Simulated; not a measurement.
**Mg₅Te₃: a first pass over candidate cells**

These are results of DFT PBE, scalar-relativistic, plane waves, PAW, not measurements. The screen uses 420 eV, coarse Γ-centred meshes (up to 0.6 Å⁻¹ on the start cell), Gaussian smearing of 0.2 eV, tolerances of 0.08 eV/Å and 0.8 GPa and 16 steps at most, with the symmetry of each start kept. No spin polarisation. Energies are free energies per atom, good to about 0.1 eV/atom between metallic cells, end volumes are rough, and groups of ends are read at 0.1 Å.

The candidates are structure types from databases with the species swapped, cells proposed by chemical analogy and random cells on Wyckoff sites, with guessed sizes.

| # | made from | sites | V start (Å³/atom) |
| --- | --- | --- | --- |
| 1 | random sites (P4/mmm) | Mg 4n, 1b; Te 1c, 2e | 28.8 |
| 2 | Ti3Al5 cell (Pmmm) | Mg 1c, 1a, 1f, 2s; Te 2r, 1h | 24.7 |
| 3 | proposed by analogy (P6_3/mcm) | Mg 4d, 6g; Te 6g | 22.5 |
| 4 | random sites (Pm-3m) | Mg 3d, 1b, 1a; Te 3c | 22.6 |
| 5 | proposed by analogy (P-3m1) | Mg 2d, 1b, 2d; Te 2d, 1a | 23.3 |
| 6 | Li3Mg5 cell (I4/mmm) | Mg 8f, 2a; Te 4c, 2b | 31.4 |
| 7 | random sites (Pm-3m) | Mg 3c, 1a, 1b; Te 3d | 23.9 |
| 8 | random sites (R-3m) | Mg 9d, 6c; Te 9e | 26.8 |
| 9 | proposed by analogy (P4/mmm) | Mg 1b, 2h, 2h; Te 2g, 1a | 22.5 |
| 10 | Ti3Pd5 cell (P4/mmm) | Mg 2g, 1a, 2h; Te 2h, 1b | 24.5 |
| 11 | random sites (Im-3m) | Mg 8c, 2a; Te 6b | 24.8 |
| 12 | Yb3Si5 cell (P-62m) | Mg 2d, 3g; Te 3f | 28.2 |
| 13 | random sites (F-43m) | Mg 16e, 4c; Te 4b, 4a, 4d | 22.8 |
| 14 | Zn5Pd3 cell (P4/mmm) | Mg 2g, 2g, 1c; Te 2h, 1d | 22.5 |
| 15 | random sites (P6/mmm) | Mg 1b, 3f, 1a; Te 3g | 25.2 |
| 16 | random sites (R-3m) | Mg 9e, 6c; Te 9d | 23.1 |
| 17 | proposed by analogy (I4/mcm) | Mg 4c, 16l; Te 8h, 4a | 22.5 |
| 18 | Ti3Al5 cell (P4/mmm) | Mg 4i, 1a; Te 1b, 1c, 1d | 24.6 |

Task: Which candidates end lowest after the short relaxation, and how do the others rank?

Result: The lowest end has space group P-3m1 (No. 164) and 28.0 Å³/atom; only candidate 5 reaches it. The lowest start before relaxing, candidate 5, is that one. 1 other end lies within 0.1 eV/atom of it, so the top isn't resolved yet.

| # | E start (eV/atom) | E end (eV/atom) | end group | V end (Å³/atom) | finished | same end as |
| --- | --- | --- | --- | --- | --- | --- |
| 5 | 0.14 | 0.00 | P-3m1 | 28.0 | yes | - |
| 17 | 0.39 | 0.02 | I4/mcm | 25.2 | yes | - |
| 7 | 0.17 | 0.10 | Pm-3m | 27.5 | yes | - |
| 4 | 0.24 | 0.10 | Pm-3m | 27.1 | yes | 7 |
| 2 | 0.28 | 0.12 | Pmmm | 25.2 | yes | - |
| 14 | 0.26 | 0.13 | P4/mmm | 25.3 | yes | - |
| 9 | 0.35 | 0.17 | P4/mmm | 26.0 | yes | 14 |
| 3 | 0.28 | 0.18 | P6_3/mcm | 26.2 | yes | - |
| 12 | 0.54 | 0.18 | P-62m | 25.9 | yes | - |
| 10 | 0.26 | 0.23 | P4/mmm | 25.5 | yes | - |
| 18 | 0.39 | 0.25 | P4/mmm | 25.6 | yes | - |
| 6 | 0.43 | 0.29 | I4/mmm | 24.9 | yes | - |
| 11 | 0.30 | 0.30 | Im-3m | 25.4 | yes | - |
| 8 | 1.07 | 0.37 | R-3m | 32.6 | yes | - |
| 1 | 2.52 | 0.43 | P4/mmm | 46.0 | yes | - |
| 15 | 0.81 | 0.52 | P6/mmm | 28.2 | yes | - |
| 16 | 1.45 | 0.56 | R-3m | 32.6 | yes | - |
| 13 | 4.66 | 1.04 | F-43m | 59.3 | yes | - |

Energies count from the lowest end; groups are read at 0.1 Å. Ends are matched loosely, so a merged end can be a slightly distorted copy, and ends listed apart can be strained forms of one structure.

These runs have no spin–orbit coupling, which can matter for Te. The runs shown took about 9.5 CPU minutes on Intel(R) Xeon(R) 6975P-C (Granite Rapids), a shared host. Some candidate types were left out of the draw beforehand, so a known form may be missing.
